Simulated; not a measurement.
All numbers below come from DFT PBE, scalar-relativistic, plane waves, PAW. All cells share a 420 eV cutoff and Γ-centred k meshes spaced at most about 0.3 Å⁻¹ (about 0.25 or finer for metals, 2π included). No spin polarisation.

Temperature and zero-point effects are left out.

Compare these two cells of Si5As3, each relaxed at this level.

A.

Space group P-31m (No. 162). a = 6.709 Å, b = 6.709 Å, c = 9.141 Å, α = 90.00°, β = 90.00°, γ = 120.00°
| atom | site | symmetry | x | y | z |
| --- | --- | --- | --- | --- | --- |
| Si | 6k | ..m | 0.3346 | 0.3346 | 0.5425 |
| Si | 4h | 3.. | 0.6667 | 0.3333 | 0.1295 |
| As | 6k | ..m | 0.3050 | 0.3050 | 0.8052 |

B.

Space group Im-3m (No. 229). a = 6.410 Å, b = 6.410 Å, c = 6.410 Å, α = 90.00°, β = 90.00°, γ = 90.00°
```json
{"atom": "Si", "site": "8c", "symmetry": ".-3m", "x": "0.2500", "y": "0.2500", "z": "0.2500"}
{"atom": "Si", "site": "2a", "symmetry": "m-3m", "x": "0.0000", "y": "0.0000", "z": "0.0000"}
{"atom": "As", "site": "6b", "symmetry": "4/mm.m", "x": "0.5000", "y": "0.0000", "z": "0.0000"}
```

Problem. Which is lower in energy, and by how much?

Solution. A is lower, by 0.56 eV/atom. A has space group P-31m (No. 162), 22.3 Å³/atom and a gap of 0.49 eV on its mesh; B has Si and As ordered on bcc sites, space group Im-3m (No. 229), 16.5 Å³/atom and no gap. Counting As atoms around Si (those within 1.25 times the shortest such distance or 1.15 times the sum of covalent radii, 1.27 where that leaves under three; the shortest distance is added where it exceeds 1.18 times the sum of covalent radii; a slash parts the counts of unlike sites), A has Si 1/3 and B has Si 6 from 2.8 Å/6 from 3.2 Å. A holds Si–Si nets (shortest 2.35 Å); in B the shortest Si–Si distance is 2.78 Å, near bonding range too. The lower one is the more open, so pressure narrows the difference. Both come from invented guesses. The lowest form computed isn't among them: it has space group P-3m1 (No. 164), 24.5 Å³/atom and lies 22 meV/atom below the best shown.

Kohn–Sham gaps at this level usually fall short of measured ones. In Im-3m an odd number of electrons in the primitive cell allows no gap without spin; a larger cell or a magnetic state could open one. Cells relaxed within their symmetry can be saddle points. Some structure types and database cells were kept out of the candidates from the start, so a known form may be missing.
